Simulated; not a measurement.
LiB₂H: reading a single point

```
CELL_PARAMETERS angstrom
5.04269 0.00000 0.00000
0.00000 5.11373 0.00000
-2.43560 0.00000 4.48974
ATOMIC_POSITIONS crystal
B 0.45550 0.39240 0.26170
B 0.54450 0.89240 0.23830
B 0.54450 0.60760 0.73830
B 0.45550 0.10760 0.76170
B 0.99210 0.16450 0.16720
B 0.00790 0.66450 0.33280
B 0.00790 0.83550 0.83280
B 0.99210 0.33550 0.66720
H 0.23760 0.13110 0.98510
H 0.76240 0.63110 0.51490
H 0.76240 0.86890 0.01490
H 0.23760 0.36890 0.48510
Li 0.28400 0.64900 0.05200
Li 0.71600 0.14900 0.44800
Li 0.71600 0.35100 0.94800
Li 0.28400 0.85100 0.55200
```

Method: r2SCAN, no spin polarisation; PAW, plane waves to 500 eV, 5×4×5 Γ-centred mesh, fermi-dirac occupations (width 0.1 eV), atoms fixed.

**Question.** Describe some of the short contacts.

**Answer.** B–Li at 1.62 Å: least valence density 0.48 e/Å³ and ELF 0.28 there. B–H at 1.83 Å: least valence density 0.34 e/Å³ and ELF 0.53 there. Both are smooth PAW fields, read partly inside the augmentation spheres.

**Question.** How is the charge shared?

**Answer.** Bader charges in e: Li +0.75, B -0.41 to -0.31, H -0.04. In the mean Li gives up most and B takes most.

**Question.** What happens at the Fermi level?

**Answer.** It is a metal, with about 4 states/eV a cell as the mean within 0.25 eV of the Fermi level, mostly B p (69 %) and B s (19 %).

**Question.** What does the stress say?

**Answer.** The pressure is 25.2 GPa (compression positive), so with the atoms held at these fractions the cell would first expand; the forces are large, so a full relaxation may end otherwise. The principal stresses -17.6, 46.0, 47.1 GPa differ, so its shape would change too.

**Question.** Is it stable against the elements?

**Answer.** 2.42 eV an atom against the elements' usual phases (free molecules for gases, crystals otherwise, with no correction for O₂ or N₂), so at this geometry it isn't bound against them. Relaxing would lower it.

Origin: a known structure type with other elements, at an estimated volume, so it need not be a known compound. Caveats: the k mesh is coarse if the cell is a metal; atoms or cell far from equilibrium.

The run behind this (16 atoms in its input) took 2.5 min of wall time on one thread (processor not recorded). The program was a development build.
